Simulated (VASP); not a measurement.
# Al2O3 in VASP: settings compared

One slab, Al2O3, is run at these levels: PBE+D3(BJ), optB86b-vdW, rev-vdW-DF2; tasks: single point.

Program: VASP 6.6.1. These are calculated values, not measurements. Logs are shortened: lines on timing, memory, paths and dates and some standing lists are left out, and cuts for length are marked.

## Step 1: Starting point

The cell holds a slab with vacuum, 80 atoms: a = 9.518 Å, b = 9.518 Å, c = 23.672 Å, α = 90.00°, β = 90.00°, γ = 120.00°.

The cell was built by a generator and needn't be a form met in nature.

## Step 2: Single point, PBE+D3(BJ)

Input file INCAR:

```
SYSTEM = Al2O3
PREC = Accurate
ENCUT = 400
EDIFF = 1E-6
ISMEAR = 0
SIGMA = 0.03
LREAL = Auto
LASPH = .TRUE.
NELM = 60
ALGO = Fast
ISIF = 2
LWAVE = .FALSE.
LCHARG = .FALSE.
GGA = PE
IVDW = 12
NBANDS = 238
ISYM = 0
```

Input file KPOINTS:

```
Automatic mesh
0
G
  1 1 1
  0 0 0
```

Input file POSCAR:

```
Al2O3
1.0
    9.5180000000      0.0000000000      0.0000000000
   -4.7590000000      8.2428297932      0.0000000000
    0.0000000000      0.0000000000     23.6715122133
Al O
32 48
Direct
    0.0000000000      0.0000000000      0.1971000000
    0.3333000000      0.1667000000      0.3800000000
    0.3333000000      0.1667000000      0.2691000000
    0.1667000000      0.3333000000      0.4214000000
    0.0000000000      0.0000000000      0.3686000000
    0.3333000000      0.1667000000      0.1056000000
    0.1667000000      0.3333000000      0.1764000000
    0.1667000000      0.3333000000      0.2882000000
    0.0000000000      0.5000000000      0.1971000000
    0.3333000000      0.6667000000      0.3800000000
    0.3333000000      0.6667000000      0.2691000000
    0.1667000000      0.8333000000      0.4213000000
    0.0000000000      0.5000000000      0.3687000000
    0.3333000000      0.6667000000      0.1056000000
    0.1667000000      0.8333000000      0.1764000000
    0.1667000000      0.8333000000      0.2882000000
    0.5000000000      0.0000000000      0.1971000000
    0.8333000000      0.1667000000      0.3800000000
    0.8333000000      0.1667000000      0.2691000000
    0.6667000000      0.3333000000      0.4214000000
    0.5000000000      0.0000000000      0.3687000000
    0.8333000000      0.1667000000      0.1056000000
    0.6667000000      0.3333000000      0.1764000000
    0.6667000000      0.3333000000      0.2882000000
    0.5000000000      0.5000000000      0.1971000000
    0.8333000000      0.6667000000      0.3800000000
    0.8333000000      0.6667000000      0.2691000000
    0.6667000000      0.8334000000      0.4213000000
    0.5000000000      0.5000000000      0.3687000000
    0.8333000000      0.6667000000      0.1056000000
    0.6667000000      0.8333000000      0.1764000000
    0.6667000000      0.8333000000      0.2882000000
    0.1531000000      0.0000000000      0.1410000000
    0.0000000000      0.1531000000      0.1410000000
    0.3469000000      0.3469000000      0.1410000000
    0.4896000000      0.1673000000      0.3260000000
    0.3327000000      0.3223000000      0.3260000000
    0.1777000000      0.0104000000      0.3260000000
    0.3469000000      0.0086000000      0.4176000000
    0.9915000000      0.3384000000      0.4176000000
    0.1616000000      0.1531000000      0.4176000000
    0.0132000000      0.3340000000      0.2334000000
    0.1660000000      0.1792000000      0.2335000000
    0.3208000000      0.4868000000      0.2334000000
    0.1531000000      0.5000000000      0.1410000000
    0.0000000000      0.6531000000      0.1410000000
    0.3469000000      0.8469000000      0.1410000000
    0.4896000000      0.6674000000      0.3260000000
    0.3327000000      0.8223000000      0.3260000000
    0.1777000000      0.5104000000      0.3260000000
    0.3469000000      0.5086000000      0.4176000000
    0.9914000000      0.8384000000      0.4176000000
    0.1616000000      0.6531000000      0.4176000000
    0.0132000000      0.8340000000      0.2335000000
    0.1660000000      0.6792000000      0.2334000000
    0.3208000000      0.9868000000      0.2334000000
    0.6531000000      0.0000000000      0.1410000000
    0.5000000000      0.1531000000      0.1410000000
    0.8469000000      0.3469000000      0.1410000000
    0.9896000000      0.1673000000      0.3260000000
    0.8327000000      0.3223000000      0.3260000000
    0.6777000000      0.0103000000      0.3260000000
    0.8470000000      0.0086000000      0.4176000000
    0.4915000000      0.3384000000      0.4176000000
    0.6616000000      0.1531000000      0.4176000000
    0.5132000000      0.3340000000      0.2335000000
    0.6660000000      0.1792000000      0.2335000000
    0.8208000000      0.4868000000      0.2334000000
    0.6531000000      0.5000000000      0.1410000000
    0.5000000000      0.6531000000      0.1410000000
    0.8469000000      0.8469000000      0.1410000000
    0.9896000000      0.6674000000      0.3260000000
    0.8327000000      0.8223000000      0.3260000000
    0.6777000000      0.5104000000      0.3260000000
    0.8469000000      0.5086000000      0.4176000000
    0.4914000000      0.8384000000      0.4176000000
    0.6616000000      0.6531000000      0.4176000000
    0.5132000000      0.8340000000      0.2335000000
    0.6660000000      0.6792000000      0.2335000000
    0.8208000000      0.9868000000      0.2335000000
```

Potentials or basis: VASP PAW PBE potentials, release 64 (Al, O).

Started as:

```console
cat potpaw_PBE.64/Al/POTCAR potpaw_PBE.64/O/POTCAR > POTCAR
mpirun -np 8 vasp_gam > vasp.out
```

OUTCAR:

```text
SYSTEM = Al2O3
   PREC = Accurate
   ENCUT = 400
   EDIFF = 1E-6
   ISMEAR = 0
   LREAL = Auto
   LASPH = .TRUE.
   NELM = 60
   ISIF = 2
   GGA = PE
   IVDW = 12
   ISYM = 0
 IVDW          = 12

 ion  position               nearest neighbor table
   1  0.000  0.000  0.197-  43 1.86  54 1.86  80 1.86  71 1.97  34 1.97  33 1.97   7 2.79  31 2.79
                            15 2.79  27 3.23   3 3.23  19 3.23
   2  0.333  0.167  0.380-  39 1.81  41 1.81  64 1.81  37 1.96  38 1.96  36 1.96   3 2.63  29 2.76
                             5 2.76  21 2.76   4 2.92  12 2.92  20 2.92
   3  0.333  0.167  0.269-  43 1.86  66 1.86  56 1.86  37 2.00  38 2.00  36 2.00   2 2.63   8 2.78
                            16 2.79  24 2.79  25 3.23   1 3.23  17 3.23
   4  0.167  0.333  0.421-  41 1.69  51 1.69  40 1.69   2 2.92  10 2.92  18 2.92  29 3.02  13 3.02
                             5 3.02   8 3.15
   5  0.000  0.000  0.369-  52 1.90  63 1.90  41 1.90  73 1.93  60 1.93  38 1.93  26 2.76   2 2.76
                            18 2.76  28 3.02  12 3.02   4 3.02   8 3.34  32 3.34  16 3.34
   6  0.333  0.167  0.106-  35 1.85  33 1.85  58 1.86   7 3.22  15 3.22  23 3.22
   7  0.167  0.333  0.176-  35 1.85  34 1.85  45 1.86  44 1.99  42 1.99  43 1.99   8 2.65   1 2.79
                            25 2.79   9 2.79   6 3.22  14 3.22  22 3.22
   8  0.167  0.333  0.288-  37 1.86  60 1.86  50 1.86  43 1.95  44 1.96  42 1.96   7 2.65   3 2.78
                            11 2.79  19 2.79   4 3.15   5 3.34  29 3.34  13 3.34
   9  0.000  0.500  0.197-  55 1.86  42 1.86  68 1.86  59 1.97  46 1.97  45 1.97  15 2.79  23 2.79
                             7 2.79  19 3.23  11 3.23  27 3.23
[... 77 lines left out ...]
  67  0.666  0.179  0.233-  19 1.86  17 1.86  24 1.95  23 1.99
  68  0.821  0.487  0.233-   9 1.86  27 1.86  24 1.96  23 1.99
  69  0.653  0.500  0.141-  30 1.85  23 1.86  25 1.97
  70  0.500  0.653  0.141-  31 1.85  14 1.86  25 1.97
  71  0.847  0.847  0.141-  30 1.85  31 1.85   1 1.97
  72  0.990  0.667  0.326-  16 1.86  13 1.93  26 1.96  27 2.00
  73  0.833  0.822  0.326-  32 1.86   5 1.93  26 1.96  27 2.00
  74  0.678  0.510  0.326-  24 1.86  29 1.93  26 1.96  27 2.00
  75  0.847  0.509  0.418-  20 1.69  26 1.81  13 1.89
  76  0.491  0.838  0.418-  28 1.70  10 1.81  21 1.89
  77  0.662  0.653  0.418-  28 1.69  26 1.81  29 1.89
  78  0.513  0.834  0.233-  11 1.86  17 1.86  32 1.95  31 1.99
  79  0.666  0.679  0.233-  27 1.86  25 1.86  32 1.95  31 1.99
  80  0.821  0.987  0.233-  19 1.86   1 1.86  32 1.95  31 1.99

IMPORTANT INFORMATION: All symmetrisations will be switched off!
NOSYMM: (Re-)initialisation of all symmetry stuff for point group C_1.

----------------------------------------------------------------------------------------

                                     Primitive cell

  volume of cell :    1857.1545

  direct lattice vectors                    reciprocal lattice vectors
     9.518000000  0.000000000  0.000000000     0.105064089  0.060658780  0.000000000
    -4.759000000  8.242829793  0.000000000     0.000000000  0.121317560  0.000000000
     0.000000000  0.000000000 23.671512213     0.000000000  0.000000000  0.042244872

  length of vectors
     9.518000000  9.518000000 23.671512213     0.121317560  0.121317560  0.042244872

  position of ions in fractional coordinates (direct lattice)
     0.000000000  0.000000000  0.197100000
     0.333300000  0.166700000  0.380000000
     0.333300000  0.166700000  0.269100000
     0.166700000  0.333300000  0.421400000
     0.000000000  0.000000000  0.368600000
     0.333300000  0.166700000  0.105600000
[... 72 lines left out ...]
     0.666000000  0.679200000  0.233500000
     0.820800000  0.986800000  0.233500000

  ion indices of the primitive-cell ions
   primitive index   ion index
                 1           1
                 2           2
                 3           3
                 4           4
                 5           5
                 6           6
[... 72 lines left out ...]
                79          79
[... 35 lines left out ...]
   NUPDOWN=      -1.0000    fix difference up-down
   EMIN   =  10.00;   EMAX   =-10.00  energy-range for DOS
   EFERMI =   0.00;   METHOD = LEGACY
   ISMEAR =     0;   SIGMA  =   0.03  broadening in eV -4-tet -1-fermi 0-gaus
   EFERMI_NEDOS =   21; number of points for ismear=-14 and -15
   IALGO  =     68    algorithm
   IMIX   =      4    mixing-type and parameters
     AMIX     =   0.40;   BMIX     =  1.00
     AMIX_MAG =   1.60;   BMIX_MAG =  1.00
  volume/ion in A,a.u.               =      23.21       156.66
  Fermi-wavevector in a.u.,A,eV,Ry     =   0.968061  1.829369 12.750583  0.937141
  Thomas-Fermi vector in A             =   2.097999
   LORBIT       =      0    0 simple, 1 ext, 2 COOP (PROOUT), +10 PAW based schemes
   GGA     = PE    functional components
   LHFCALC =     F    Hartree Fock is set to
   AEXX    =    0.0000 exact exchange contribution
   IVDW    =    12    specifies the selected vdW correction
   LEPSILON=     F    determine dielectric tensor
   LRPA    =     F    only Hartree local field effects (RPA)
 non-spin polarized calculation
 RMM-DIIS sequential band-by-band and
 Gauss-broadening in eV      SIGMA  =   0.03
  energy-cutoff  :      400.00
  volume of cell :     1857.15
 maximum number of plane-waves:     16839
 NGX is ok and might be reduce to    64
   NGX = 31   NGY = 31   NGZ = 77

 number of electron     383.9999989 magnetization

 Free energy of the ion-electron system (eV)
  ---------------------------------------------------
  ext. energy  EPLUGINS =         0.00000000
  ---------------------------------------------------
  free energy    TOTEN  =      -573.88041208 eV

  energy without entropy =     -573.88041208  energy(sigma->0) =     -573.88041208

 E-fermi :  -0.1765     XC(G=0):  -5.0334

 val. band max:       -0.3842252430   @ k =   0.0000   0.0000   0.0000
 cond. band min:       0.0859902779   @ k =   0.0000   0.0000   0.0000
 fundamental gap:      0.4702155210
 Fermi energy:        -0.1765331030

 k-point     1 :       0.0000    0.0000    0.0000
  band No.  band energies     occupation
      1     -20.0247      2.00000
      2     -19.3580      2.00000
      3     -19.1333      2.00000
      4     -19.1330      2.00000
      5     -19.1306      2.00000
      6     -18.9387      2.00000
[... 196 lines left out ...]
    203       4.8649      0.00000
    204       4.8709      0.00000
 [bands above 204 left out]

------------------------ aborting loop because EDIFF is reached ----------------------------------------

 Edisp (eV)  -14.36196

 E8    (eV) :    -5.5985

  FORCE on cell =-STRESS in cart. coord.  units (eV):
  Direction    XX          YY          ZZ          XY          YZ          ZX
  --------------------------------------------------------------------------------------
  -------------------------------------------------------------------------------------
  Total       0.99954     1.04695   -63.38768    -0.05577     0.00676    -0.02137
  in kB       0.86231     0.90321   -54.68490    -0.04811     0.00584    -0.01843
  external pressure =      -17.64 kB  Pullay stress =        0.00 kB

 VOLUME and BASIS-vectors are now :
 -----------------------------------------------------------------------------
  energy-cutoff  :      400.00
  volume of cell :     1857.15
      direct lattice vectors                 reciprocal lattice vectors
     9.518000000  0.000000000  0.000000000     0.105064089  0.060658780  0.000000000
    -4.759000000  8.242829793  0.000000000     0.000000000  0.121317560  0.000000000
     0.000000000  0.000000000 23.671512213     0.000000000  0.000000000  0.042244872

 POSITION                                       TOTAL-FORCE (eV/Angst)
 -----------------------------------------------------------------------------------
      0.00000      0.00000      4.66566         0.000761     -0.001889     -1.820568
      2.37902      1.37408      8.99517         0.009002     -0.000570     -0.020432
      2.37902      1.37408      6.37000         0.017814     -0.009451      0.000385
      0.00048      2.74734      9.97518        -0.013658      0.015543      0.031620
      0.00000      0.00000      8.72532        -0.001862      0.001363      0.010850
      2.37902      1.37408      2.49971         0.006767     -0.004328      6.541766
[... 72 lines left out ...]
      3.10668      5.59853      5.52730        -0.001268     -0.020988     -0.025256
      3.11619      8.13402      5.52730         0.019402      0.011046     -0.024693
 -----------------------------------------------------------------------------------
    total drift:                                0.000952     -0.000019     -0.010344

  FREE ENERGIE OF THE ION-ELECTRON SYSTEM (eV)
  ---------------------------------------------------
  free  energy   TOTEN  =      -588.2423678634 eV

  energy  without entropy=     -588.2423678634  energy(sigma->0) =     -588.24236786
```

Wall time 2.8 min (8 MPI ranks of Intel Xeon Platinum 8488C (Sapphire Rapids), shared host); peak memory 0.41 GiB.

Results:

```yaml
Free_energy: -588.2424 eV
Largest_force: 6.542 eV/Å
Band_gap_on_the_k_mesh: 0.47 eV
Dispersion_energy_per_atom: -0.180 eV
```

Forces in eV/Å, atoms in the order of the input:
```
Al   0.001 -0.002 -1.821
Al   0.009 -0.001 -0.020
Al   0.018 -0.009  0.000
Al  -0.014  0.016  0.032
Al  -0.002  0.001  0.011
Al   0.007 -0.004  6.542
Al  -0.012  0.009 -0.702
Al  -0.012  0.008 -0.017
Al   0.002 -0.002 -1.837
Al   0.010 -0.006 -0.025
Al   0.011 -0.010 -0.006
Al  -0.044  0.024  0.038
Al  -0.004  0.003 -0.020
Al   0.005 -0.005  6.541
Al  -0.010  0.005 -0.702
Al  -0.011  0.008 -0.024
Al   0.007 -0.003 -1.825
Al   0.018 -0.008 -0.020
Al   0.016 -0.004 -0.001
Al  -0.018  0.023  0.030
Al  -0.005  0.005 -0.024
Al   0.007 -0.002  6.542
Al  -0.010  0.007 -0.699
Al  -0.016  0.008 -0.013
Al   0.007 -0.001 -1.825
Al   0.004 -0.001 -0.020
Al   0.013 -0.012  0.001
Al  -0.007  0.001  0.035
Al  -0.002  0.005 -0.021
Al   0.008 -0.005  6.542
Al  -0.012  0.006 -0.695
Al  -0.012  0.004 -0.017
O    1.903  0.567 -1.335
O   -1.445  1.362 -1.337
O   -0.457 -1.935 -1.339
O    0.027 -0.008  0.015
O   -0.011  0.030  0.016
O   -0.012 -0.023  0.008
O   -0.003 -0.005  0.001
O    0.000 -0.008  0.001
O    0.015 -0.006 -0.004
O   -0.015 -0.003  0.015
O   -0.002 -0.022 -0.023
O    0.007  0.016  0.015
O    1.906  0.568 -1.343
O   -1.449  1.368 -1.343
O   -0.456 -1.932 -1.342
O    0.033 -0.019  0.020
O   -0.021  0.027  0.012
O   -0.019 -0.022  0.005
O   -0.005 -0.008  0.003
O    0.031 -0.005 -0.002
O    0.014 -0.010 -0.001
O   -0.018  0.013 -0.023
O    0.009 -0.013  0.014
O    0.005  0.015  0.014
O    1.906  0.566 -1.332
O   -1.444  1.368 -1.337
O   -0.460 -1.935 -1.342
O    0.025  0.003  0.006
O   -0.007  0.027  0.014
O   -0.026 -0.007  0.027
O   -0.018  0.001 -0.004
O    0.003 -0.009  0.003
O    0.017 -0.006  0.003
O   -0.017  0.011 -0.024
O    0.000 -0.022 -0.023
O    0.007  0.016  0.014
O    1.903  0.567 -1.335
O   -1.443  1.368 -1.337
O   -0.460 -1.931 -1.333
O    0.040 -0.018  0.016
O   -0.014  0.026  0.013
O   -0.014 -0.021  0.011
O   -0.002 -0.011  0.003
O    0.016 -0.005  0.005
O    0.001  0.008  0.000
O   -0.018  0.011 -0.026
O   -0.001 -0.021 -0.025
O    0.019  0.011 -0.025
```

Caveat: the cutoff is under 1.25 times the usual one of these potentials, so pressure, stress and relaxed cells hold a basis-set (Pulay) error. A hybrid or GW would open this gap; PBE tends to underestimate it.

## Step 3: Single point, optB86b-vdW

Changes to INCAR since step 2:

```diff
@@ -13,4 +13,7 @@
 LCHARG = .FALSE.
-GGA = PE
-IVDW = 12
+GGA = MK
+LUSE_VDW = .TRUE.
+AGGAC = 0.0
+PARAM1 = 0.1234
+PARAM2 = 1.0
 NBANDS = 238
```

KPOINTS is that of step 2.

POSCAR is that of step 2.

Potentials or basis: VASP PAW PBE potentials, release 64 (Al, O).

Started as:

```console
cat potpaw_PBE.64/Al/POTCAR potpaw_PBE.64/O/POTCAR > POTCAR
mpirun -np 8 vasp_gam > vasp.out
```

It took 6.5 min on 8 MPI ranks of Intel Xeon Platinum 8488C (Sapphire Rapids), shared host; peak memory 0.76 GiB.

The run converged. Its results:

```yaml
Free_energy: -465.9047 eV
Largest_force: 6.380 eV/Å
Band_gap_on_the_k_mesh: 0.43 eV
```

Forces in eV/Å, atoms in the order of the input:
```
Al   0.001 -0.002 -1.912
Al   0.009 -0.001  0.070
Al   0.018 -0.010 -0.020
Al  -0.014  0.016  0.206
Al  -0.002  0.001  0.077
Al   0.007 -0.004  6.380
Al  -0.012  0.009 -0.760
Al  -0.012  0.009 -0.013
Al   0.002 -0.002 -1.929
Al   0.010 -0.007  0.066
Al   0.012 -0.010 -0.026
Al  -0.044  0.024  0.213
Al  -0.004  0.003  0.045
Al   0.005 -0.005  6.380
Al  -0.010  0.006 -0.760
Al  -0.011  0.008 -0.019
Al   0.007 -0.003 -1.917
Al   0.019 -0.008  0.070
Al   0.016 -0.004 -0.021
Al  -0.018  0.023  0.205
Al  -0.005  0.005  0.041
Al   0.007 -0.002  6.380
Al  -0.010  0.007 -0.757
Al  -0.016  0.008 -0.008
Al   0.007 -0.001 -1.917
Al   0.004 -0.001  0.070
Al   0.013 -0.012 -0.019
Al  -0.007  0.001  0.209
Al  -0.002  0.005  0.044
Al   0.008 -0.005  6.380
Al  -0.012  0.006 -0.753
Al  -0.012  0.004 -0.012
O    1.904  0.566 -1.248
O   -1.445  1.364 -1.250
O   -0.459 -1.935 -1.251
O    0.017 -0.010  0.030
O   -0.004  0.022  0.031
O   -0.008 -0.012  0.023
O    0.010  0.019 -0.093
O   -0.028 -0.009 -0.093
O    0.029 -0.030 -0.098
O    0.002 -0.008  0.005
O   -0.006 -0.005 -0.033
O   -0.006  0.003  0.006
O    1.908  0.567 -1.256
O   -1.449  1.370 -1.255
O   -0.458 -1.932 -1.254
O    0.023 -0.022  0.036
O   -0.014  0.019  0.027
O   -0.015 -0.012  0.020
O    0.008  0.016 -0.091
O    0.003 -0.006 -0.096
O    0.029 -0.034 -0.094
O   -0.001  0.008 -0.033
O    0.005  0.004  0.005
O   -0.008  0.003  0.005
O    1.907  0.565 -1.245
O   -1.444  1.370 -1.250
O   -0.462 -1.936 -1.254
O    0.014  0.001  0.021
O    0.000  0.019  0.029
O   -0.022  0.004  0.042
O   -0.005  0.025 -0.098
O   -0.025 -0.010 -0.091
O    0.032 -0.030 -0.091
O    0.000  0.006 -0.034
O   -0.005 -0.005 -0.033
O   -0.006  0.004  0.005
O    1.904  0.566 -1.248
O   -1.443  1.370 -1.250
O   -0.462 -1.932 -1.246
O    0.029 -0.020  0.031
O   -0.007  0.018  0.028
O   -0.010 -0.011  0.026
O    0.011  0.013 -0.091
O   -0.011 -0.006 -0.089
O    0.016 -0.015 -0.093
O   -0.002  0.007 -0.036
O   -0.006 -0.004 -0.035
O    0.007 -0.001 -0.035
```

Levels at points of the mesh, in eV from the valence-band top:
| k point | band 190 | band 191 | band 192 | band 193 | band 194 | band 195 |
| --- | --- | --- | --- | --- | --- | --- |
| (0.00, 0.00, 0.00) | -0.40 | 0.00 | 0.00 | 0.43 | 0.88 | 0.88 |

Caveat: the cutoff is under 1.25 times the usual one of these potentials, so pressure, stress and relaxed cells hold a basis-set (Pulay) error; the PAW data sets were made with another functional, which shifts forces and pressure a little.

[end of part 1 of 2]
